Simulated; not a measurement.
The calculation used DFT PBE, scalar-relativistic, plane waves, PAW. All cells share a 420 eV cutoff and Γ-centred k meshes spaced at most about 0.3 Å⁻¹ (2π included). Spin is collinear.

Temperature and zero-point effects are left out.

Two relaxed structures of NiPdC6N6:

1. (parallel moments up to 1.2 μB)

```cif
data_structure
_symmetry_space_group_name_H-M 'Fm-3m'
_symmetry_Int_Tables_number 225
_cell_length_a 10.4356
_cell_length_b 10.4356
_cell_length_c 10.4356
_cell_angle_alpha 90.000
_cell_angle_beta 90.000
_cell_angle_gamma 90.000
_cell_volume 1136.46
loop_
_atom_site_label
_atom_site_type_symbol
_atom_site_symmetry_multiplicity
_atom_site_Wyckoff_symbol
_atom_site_fract_x
_atom_site_fract_y
_atom_site_fract_z
_atom_site_occupancy
Ni1 Ni 4 a 0.00000 0.00000 0.00000 1
Pd1 Pd 4 b 0.50000 0.00000 0.00000 1
C1 C 24 e 0.18113 0.00000 0.00000 1
N1 N 24 e 0.29240 0.00000 0.00000 1
```

2. (parallel moments up to 1.6 μB)

```cif
data_structure
_symmetry_space_group_name_H-M 'Fm-3m'
_symmetry_Int_Tables_number 225
_cell_length_a 10.4253
_cell_length_b 10.4253
_cell_length_c 10.4253
_cell_angle_alpha 90.000
_cell_angle_beta 90.000
_cell_angle_gamma 90.000
_cell_volume 1133.09
loop_
_atom_site_label
_atom_site_type_symbol
_atom_site_symmetry_multiplicity
_atom_site_Wyckoff_symbol
_atom_site_fract_x
_atom_site_fract_y
_atom_site_fract_z
_atom_site_occupancy
Ni1 Ni 4 b 0.50000 0.00000 0.00000 1
Pd1 Pd 4 a 0.00000 0.00000 0.00000 1
C1 C 24 e 0.19307 0.00000 0.00000 1
N1 N 24 e 0.30425 0.00000 0.00000 1
```

Question: Which arrangement of the elements on these sites is preferred, and by what margin?

Answer: Cell 2 is lower, by 107 meV/atom. The two share one framework of sites and differ in which element sits where. Cell 1 has space group Fm-3m (No. 225), 20.3 Å³/atom and a gap of 0.41 eV on its mesh; cell 2 has space group Fm-3m (No. 225), 20.2 Å³/atom and a gap of 1.73 eV. The shortest distance is 1.16 Å (C–N) in cell 1 and 1.16 Å (C–N) in cell 2. Even the lower one lies +0.52 eV/atom against the reference forms of the elements (uncorrected), so neither is stable at this level. In cell 1, Ni has 6 C at 1.89 Å; Pd has 6 N at 2.17 Å; C is surrounded by 1 N at 1.16 Å and 1 Ni at 1.89 Å; N has 1 C at 1.16 Å and 1 Pd at 2.17 Å. In cell 2, around Ni lie 6 N at 2.04 Å; Pd is surrounded by 6 C at 2.01 Å; C is surrounded by 1 N at 1.16 Å and 1 Pd at 2.01 Å; N is surrounded by 1 C at 1.16 Å and 1 Ni at 2.04 Å. Both come from invented guesses.

Kohn–Sham gaps at this level usually fall short of measured ones. Another magnetic order may lie lower. Cells relaxed within their symmetry can be saddle points.
